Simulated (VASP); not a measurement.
# TePt (P-6m2) in VASP: reference runs

Aim: a first look at TePt with PBE, on the cell as given and on a disturbed one.

All numbers are computed with VASP 6.6.1; they aren't measurements. Logs are shortened: lines on timing, memory, paths and dates and some standing lists are left out, and cuts for length are marked.

### 1 Starting point

The structure is hexagonal, space group P-6m2 (No. 187). The conventional cell has a = 3.955 Å, b = 3.955 Å, c = 3.860 Å, α = 90.00°, β = 90.00°, γ = 120.00°. Around Pt (site symmetry -6m2) lie 6 Te at 2.99 Å. Te (site symmetry -6m2) has 6 Pt at 2.99 Å as nearest neighbours.

Measurements of this composition are mostly on another form, of space group No. 166.

### 2 Single point, PBE

File INCAR:

```
SYSTEM = TePt
ALGO     = Normal         ! electronic algorithm
EDIFF    = 1E-7           ! SCF threshold, eV
ENCUT    = 520            ! plane-wave cutoff, eV
GGA      = PE             ! functional
ISIF     = 2              ! what is computed and relaxed
ISMEAR   = -1             ! smearing method
LASPH    = .True.         ! aspherical terms in the spheres
LCHARG   = .False.        ! write CHGCAR
LREAL    = .False.        ! projectors in reciprocal space
LWAVE    = .False.        ! write WAVECAR
NBANDS   = 15             ! bands
NELM     = 80             ! most SCF steps
PREC     = Accurate       ! precision mode
SIGMA    = 0.05           ! smearing width, eV
```

File KPOINTS:

```
k-points
0
Gamma
  8 8 7
  0 0 0
```

File POSCAR:

```
TePt
1.0
    3.9548758500      0.0000000000      0.0000000000
   -1.9774379300      3.4250229600      0.0000000000
    0.0000000000      0.0000000000      3.8597628900
Pt Te
1 1
Direct
    0.0000000000      0.0000000000      0.0000000000
    0.6666666667      0.3333333333      0.5000000000
```

Potentials or basis: VASP PAW PBE potentials, release 64 (Pt, Te).

Launch:

```bash
$ cat potpaw_PBE.64/Pt/POTCAR potpaw_PBE.64/Te/POTCAR > POTCAR
$ mpirun -np 1 vasp_std > vasp.out
```

OUTCAR:

```text
SYSTEM = TePt
   EDIFF = 1E-7
   ENCUT = 520
   GGA = PE
   ISIF = 2
   ISMEAR = -1
   LASPH = .True.
   LREAL = .False.
   NELM = 80
   PREC = Accurate

 ion  position               nearest neighbor table
   1  0.000  0.000  0.000-   2 2.99   2 2.99   2 2.99   2 2.99   2 2.99   2 2.99
   2  0.667  0.333  0.500-   1 2.99   1 2.99   1 2.99   1 2.99   1 2.99   1 2.99

  LATTYP: Found a hexagonal cell.
 ALAT       =     3.9548758500
 C/A-ratio  =     0.9759504562

  Lattice vectors:

 A1 = (   3.9548758500,   0.0000000000,   0.0000000000)
 A2 = (  -1.9774379300,   3.4250229600,   0.0000000000)
 A3 = (   0.0000000000,   0.0000000000,   3.8597628900)

Analysis of symmetry for initial positions (statically):
=====================================================================
 Subroutine PRICEL returns:
 Original cell was already a primitive cell.

 Routine SETGRP: Setting up the symmetry group for a
 hexagonal supercell.

 Subroutine GETGRP returns: Found 12 space group operations
 (whereof 12 operations were pure point group operations)
 out of a pool of 24 trial point group operations.

The static configuration has the point symmetry D_3h.

Analysis of symmetry for dynamics (positions and initial velocities):
=====================================================================
 Subroutine PRICEL returns:
 Original cell was already a primitive cell.

 Routine SETGRP: Setting up the symmetry group for a
 hexagonal supercell.

 Subroutine GETGRP returns: Found 12 space group operations
 (whereof 12 operations were pure point group operations)
 out of a pool of 24 trial point group operations.

The dynamic configuration has the point symmetry D_3h.

 Subroutine INISYM returns: Found 12 space group operations
 (whereof 12 operations are pure point group operations),
 and found     1 'primitive' translations

----------------------------------------------------------------------------------------

                                     Primitive cell

  volume of cell :      52.2826

  direct lattice vectors                    reciprocal lattice vectors
     3.954875850  0.000000000  0.000000000     0.252852438  0.145984423  0.000000000
    -1.977437930  3.425022960  0.000000000     0.000000000  0.291968846  0.000000000
     0.000000000  0.000000000  3.859762890     0.000000000  0.000000000  0.259083272

  length of vectors
     3.954875850  3.954875857  3.859762890     0.291968846  0.291968846  0.259083272

  position of ions in fractional coordinates (direct lattice)
     0.000000000  0.000000000  0.000000000
     0.666666667  0.333333333  0.500000000

  ion indices of the primitive-cell ions
   primitive index   ion index
                 1           1
                 2           2

----------------------------------------------------------------------------------------

 KPOINTS: k-points

Automatic generation of k-mesh.
 Grid dimensions read from file:
 generate k-points for:    8    8    7

 Generating k-lattice:

  Cartesian coordinates                     Fractional coordinates (reciprocal lattice)
     0.031606555  0.018248053  0.000000000     0.125000000  0.000000000  0.000000000
     0.000000000  0.036496106  0.000000000     0.000000000  0.125000000  0.000000000
     0.000000000  0.000000000  0.037011896     0.000000000  0.000000000  0.142857143

  Length of vectors
     0.036496106  0.036496106  0.037011896

  Shift w.r.t. Gamma in fractional coordinates (k-lattice)
     0.000000000  0.000000000  0.000000000

 Subroutine IBZKPT returns following result:
 ===========================================

 Found     40 irreducible k-points:

 Following reciprocal coordinates:
            Coordinates               Weight
  0.000000  0.000000  0.000000      1.000000
  0.125000  0.000000  0.000000      6.000000
  0.250000  0.000000  0.000000      6.000000
  0.375000  0.000000  0.000000      6.000000
  0.500000  0.000000  0.000000      3.000000
  0.125000  0.125000  0.000000      6.000000
[... 16 lines left out ...]
  0.250000  0.000000  0.285714     12.000000
  0.375000  0.000000  0.285714     12.000000
 [... further k-points ...]
   k-points           NKPTS =     40   k-points in BZ     NKDIM =     40   number of bands    NBANDS=     15
   number of dos      NEDOS =    301   number of ions     NIONS =      2
   total plane-waves  NPLWV =  27000
   dimension x,y,z NGX =    30 NGY =   30 NGZ =   30
   dimension x,y,z NGXF=    60 NGYF=   60 NGZF=   60
   ions per type =               1   1
   NGX,Y,Z   is equivalent  to a cutoff of  12.61, 12.61, 12.92 a.u.
   NGXF,Y,Z  is equivalent  to a cutoff of  25.22, 25.22, 25.84 a.u.
 SYSTEM =  TePt
   PREC   = accura    normal or accurate (medium, high low for compatibility)
   ISTART =      0    job   : 0-new  1-cont  2-samecut
   ICHARG =      2    charge: 1-file 2-atom 10-const
   ISPIN  =      1    spin polarized calculation?
   LNONCOLLINEAR =      F non collinear calculations
   LSORBIT =      F    spin-orbit coupling
   LASPH  =      T    aspherical Exc in radial PAW
   ENCUT  =  520.0 eV  38.22 Ry    6.18 a.u.   7.35  7.35  7.18*2*pi/ulx,y,z
   NELM   =     80;   NELMIN=  2; NELMDL= -5     # of ELM steps
   EDIFF  = 0.1E-06   stopping-criterion for ELM
   LREAL  =      F    real-space projection
   EDIFFG = 0.1E-05   stopping-criterion for IOM
   NSW    =      0    number of steps for IOM
   IBRION =     -1    ionic relax: 0-MD 1-quasi-New 2-CG
   NFREE  =      0    steps in history (QN), initial steepest desc. (CG)
   ISIF   =      2    stress and relaxation
   ISYM   =      2    0-nonsym 1-usesym 2-fastsym
   POTIM  = 0.5000    time-step for ionic-motion
   TEBEG  =    0.0;   TEEND  =   0.0 temperature during run
   PSTRESS=    0.0 pullay stress
   NELECT =      16.0000    total number of electrons
   NUPDOWN=      -1.0000    fix difference up-down
   EMIN   =  10.00;   EMAX   =-10.00  energy-range for DOS
   EFERMI =   0.00;   METHOD = LEGACY
   ISMEAR =    -1;   SIGMA  =   0.05  broadening in eV -4-tet -1-fermi 0-gaus
   EFERMI_NEDOS =   21; number of points for ismear=-14 and -15
   IALGO  =     38    algorithm
   IMIX   =      4    mixing-type and parameters
     AMIX     =   0.40;   BMIX     =  1.00
     AMIX_MAG =   1.60;   BMIX_MAG =  1.00
  volume/ion in A,a.u.               =      26.14       176.41
  Fermi-wavevector in a.u.,A,eV,Ry     =   1.103221  2.084785 16.559603  1.217096
  Thomas-Fermi vector in A             =   2.239676
   LORBIT       =      0    0 simple, 1 ext, 2 COOP (PROOUT), +10 PAW based schemes
   GGA     = PE    functional components
[... 5 lines left out ...]
 non-spin polarized calculation
  energy-cutoff  :      520.00
  volume of cell :       52.28
 maximum number of plane-waves:      1431
 NGX is ok and might be reduce to    30
   NGX = 15   NGY = 15   NGZ = 15

 number of electron      16.0000002 magnetization

 Free energy of the ion-electron system (eV)
  ---------------------------------------------------
  ext. energy  EPLUGINS =         0.00000000
  ---------------------------------------------------
  free energy    TOTEN  =        -8.74563757 eV

  energy without entropy =       -8.73245050  energy(sigma->0) =       -8.73904404

 E-fermi :   6.6518     XC(G=0): -10.3016

 val. band max:        6.5996232344   @ k =   0.3750   0.0000   0.1429
 cond. band min:       6.6817962480   @ k =   0.2500   0.2500   0.2857
 fundamental gap:      0.0821730137
 Fermi energy:         6.6518472909

 k-point     1 :       0.0000    0.0000    0.0000
  band No.  band energies     occupation
      1      -5.9723      2.00000
      2       3.5233      2.00000
      3       3.5233      2.00000
      4       3.6120      2.00000
      5       4.5869      2.00000
      6       4.5869      2.00000
      7       5.1985      2.00000
      8       7.0961      0.00028
      9       7.5714      0.00000
     10       7.5714      0.00000
     11      12.7916      0.00000
     12      13.1616      0.00000
     13      13.1616      0.00000
     14      16.8470      0.00000
     15      18.3950      0.00000

 k-point     2 :       0.1250    0.0000    0.0000
  band No.  band energies     occupation
      1      -5.8384      2.00000
      2       3.1087      2.00000
      3       3.6116      2.00000
      4       3.7395      2.00000
      5       4.1003      2.00000
      6       4.5716      2.00000
      7       5.8649      2.00000
      8       6.1163      1.99996
      9       7.2397      0.00002
     10       8.4832      0.00000
     11      12.4226      0.00000
     12      13.6090      0.00000
     13      13.7640      0.00000
     14      16.8965      0.00000
     15      17.7735      0.00000

 k-point     3 :       0.2500    0.0000    0.0000
  band No.  band energies     occupation
      1      -5.4771      2.00000
      2       2.1624      2.00000
      3       3.5994      2.00000
      4       3.8592      2.00000
      5       3.8851      2.00000
      6       4.5351      2.00000
      7       5.3810      2.00000
      8       6.5470      1.78119
      9       6.8497      0.03753
     10       8.9836      0.00000
     11      12.3706      0.00000
     12      14.1624      0.00000
     13      15.2146      0.00000
     14      15.3482      0.00000
     15      18.6366      0.00000

 k-point     4 :       0.3750    0.0000    0.0000
  band No.  band energies     occupation
      1      -5.0380      2.00000
      2       1.1673      2.00000
      3       3.2956      2.00000
      4       3.8880      2.00000
      5       4.2020      2.00000
      6       4.4992      2.00000
      7       5.2058      2.00000
      8       5.8780      2.00000
      9       7.7411      0.00000
     10       9.0584      0.00000
     11      12.2423      0.00000
     12      14.2148      0.00000
     13      14.5806      0.00000
     14      16.7679      0.00000
     15      18.8472      0.00000
[... 307 lines left out ...]
 k-point    22 :       0.1250    0.0000    0.2857
  band No.  band energies     occupation
      1      -5.3395      2.00000
      2       1.5964      2.00000
      3       3.4127      2.00000
      4       3.6136      2.00000
      5       4.2421      2.00000
      6       4.3720      2.00000
      7       4.8183      2.00000
      8       6.9646      0.00383
      9       7.6285      0.00000
     10      10.5171      0.00000
     11      12.8542      0.00000
     12      14.0549      0.00000
     13      14.2473      0.00000
     14      15.7471      0.00000
     15      17.5508      0.00000

 k-point    23 :       0.2500    0.0000    0.2857
  band No.  band energies     occupation
      1      -5.0465      2.00000
      2       1.7928      2.00000
      3       2.8365      2.00000
      4       3.4463      2.00000
      5       4.1931      2.00000
      6       4.5751      2.00000
      7       5.0382      2.00000
      8       6.1509      1.99991
      9       7.4628      0.00000
     10      10.0837      0.00000
     11      12.1243      0.00000
     12      14.1977      0.00000
     13      14.7540      0.00000
     14      15.5687      0.00000
     15      17.5991      0.00000

 k-point    24 :       0.3750    0.0000    0.2857
  band No.  band energies     occupation
      1      -4.7038      2.00000
      2       1.5619      2.00000
      3       2.6083      2.00000
      4       3.2700      2.00000
      5       4.3384      2.00000
      6       4.8527      2.00000
      7       5.1039      2.00000
      8       5.8775      2.00000
      9       7.2443      0.00001
     10       8.8827      0.00000
     11      11.5590      0.00000
     12      14.0136      0.00000
     13      14.4964      0.00000
     14      17.2083      0.00000
     15      17.9496      0.00000

 [... further k-points ...]

------------------------ aborting loop because EDIFF is reached ----------------------------------------

  FORCE on cell =-STRESS in cart. coord.  units (eV):
  Direction    XX          YY          ZZ          XY          YZ          ZX
  --------------------------------------------------------------------------------------
  -------------------------------------------------------------------------------------
  Total       -3.2731670     -3.2731670     -4.9471867      0.0000000      0.0000000      0.0000000
  in kB     -100.3048143   -100.3048146   -151.6044387      0.0000001      0.0000000      0.0000000
  external PRESSURE =    -117.4046892 kB  Pullay stress =       0.0000000 kB

 VOLUME and BASIS-vectors are now :
 -----------------------------------------------------------------------------
  energy-cutoff  :      520.00
  volume of cell :       52.28
      direct lattice vectors                 reciprocal lattice vectors
     3.954875850  0.000000000  0.000000000     0.252852438  0.145984423  0.000000000
    -1.977437930  3.425022960  0.000000000     0.000000000  0.291968846  0.000000000
     0.000000000  0.000000000  3.859762890     0.000000000  0.000000000  0.259083272

 POSITION                                       TOTAL-FORCE (eV/Angst)
 -----------------------------------------------------------------------------------
      0.00000      0.00000      0.00000         0.000000     -0.000000      0.000000
      1.97744      1.14167      1.92988        -0.000000      0.000000      0.000000
 -----------------------------------------------------------------------------------
    total drift:                               -0.000000      0.000000      0.000000

  FREE ENERGIE OF THE ION-ELECTRON SYSTEM (eV)
  ---------------------------------------------------
  free  energy   TOTEN  =        -8.7456375706 eV

  energy  without entropy=       -8.7324505026  energy(sigma->0) =       -8.73904404
```

Wall time 30 s (1 thread of Intel Xeon Platinum 8259CL at 2.50GHz (Skylake/Cascade Lake), shared host); peak memory 0.18 GiB.

Results:

* Free energy: -8.7456 eV
* Pressure: -11.7 GPa
* Band gap on the k mesh: none (metal or under the smearing width)

Stress tensor (GPa, compression positive):
```
-10.03   0.00   0.00
  0.00 -10.03   0.00
  0.00   0.00 -15.16
```

The run has no spin-orbit coupling, so splittings on Pt, Te are missing.

### 3 Single point, PBE (atoms moved at random, drawn with an rms of 0.05 Å)

File INCAR:

```
SYSTEM = TePt
ALGO = Normal ; EDIFF = 1E-7
ENCUT = 520 ; GGA = PE
ISIF = 2 ; ISMEAR = -1
LASPH = .True. ; LCHARG = .True.
LELF = .True. ; LREAL = .False.
LVHAR = .True. ; LWAVE = .False.
NBANDS = 15 ; NELM = 80
PREC = Accurate ; SIGMA = 0.05
```

KPOINTS is that of step 2.

File POSCAR:

```
TePt
1.0
    3.9548758500      0.0000000000      0.0000000000
   -1.9774379300      3.4250229600      0.0000000000
    0.0000000000      0.0000000000      3.8597628900
Pt Te
1 1
Direct
    0.0085090000      0.0033000000     -0.0137050000
    0.6513250000      0.3293910000      0.5054590000
```

Potentials or basis: VASP PAW PBE potentials, release 64 (Pt, Te).

Launch:

```bash
$ cat potpaw_PBE.64/Pt/POTCAR potpaw_PBE.64/Te/POTCAR > POTCAR
$ mpirun -np 1 vasp_std > vasp.out
```

Run time: 2.5 min. Hardware: 1 thread of Intel Xeon Platinum 8259CL at 2.50GHz (Skylake/Cascade Lake), shared host; peak memory 0.32 GiB.

Results (log left out):

| Quantity | Value |
| --- | --- |
| Free energy | -8.7557 eV |
| Pressure | -11.5 GPa |
| Largest force | 0.171 eV/Å |
| Band gap on the k mesh | none (metal or under the smearing width) |

Forces on the atoms (eV/Å):
```
Pt   0.105  0.030 -0.131
Te  -0.105 -0.030  0.131
```

Stress tensor (GPa, compression positive):
```
 -9.95  -0.65  -0.19
 -0.65  -9.65  -0.08
 -0.19  -0.08 -14.87
```

Levels at points of the mesh, in eV from the Fermi level:
```csv
k point,band 5,band 6,band 7,band 8,band 9,band 10,band 11,band 12
"(0.00, 0.00, 0.00)",-2.18,-2.03,-1.41,0.39,0.81,1.04,6.06,6.35
"(0.50, 0.00, 0.00)",-2.29,-2.03,-1.50,-1.17,1.63,2.54,5.39,6.92
"(0.00, 0.50, 0.00)",-2.36,-2.09,-1.42,-1.08,1.39,2.37,5.45,7.11
"(0.50, 0.50, 0.00)",-2.40,-2.11,-1.40,-1.07,1.31,2.33,5.48,7.17
```

The run has no spin-orbit coupling, so splittings on Pt, Te are missing.
